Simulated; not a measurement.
Structures of CsTaSb2: which is lowest?

Plane-wave DFT with scalar-relativistic PAW potentials, cutoff 420 eV, Γ-centred meshes chosen by cell and gap, Gaussian smearing with energies taken to zero width. Every cell was relaxed (cell and atoms) in a run of its own, within the symmetry of its start. Functional: PBE.

Relaxed structures (starts from databases or built by putting these elements on another compound's sites):
A. P6_3/mmc, 8 atoms in the computed cell, a = 3.911 Å, c = 18.956 Å; sites (symmetry × multiplicity) Cs -6m2 × 2, Ta -3m. × 2, Sb 3m. × 4; start: built
B. Fd-3m, 8 atoms in the computed cell, a = 12.026 Å; sites (symmetry × multiplicity) Cs -43m × 8, Ta -43m × 8, Sb .-3m × 16; start: built

Task: Rank them by energy. Could pressure change the order?

Result:
| structure | group | E − E(lowest) (meV/atom) | V (Å³/atom) | gap on mesh (eV) |
| --- | --- | --- | --- | --- |
| A | P6_3/mmc | 0.0 | 31.39 | 0.00 |
| B | Fd-3m | 175 | 54.35 | 0.00 |

A is lowest, 175 meV/atom under B. The lowest is also the densest of these, so pressure wouldn't bring one of the others in at first order. Other structures may lie lower than all of these, and vibrations aren't counted.

Spin-orbit coupling is left out, which matters for the bands of heavy elements.

Cost: of two timed runs behind this (PBE cell relaxation; inputs of 8 atoms), the shorter took 65 s of wall time and the longer 3.4 min, on one thread of Arm Neoverse V1 or Intel Xeon Platinum 8488C (Sapphire Rapids). The hosts were shared with other jobs. The program was a development build.
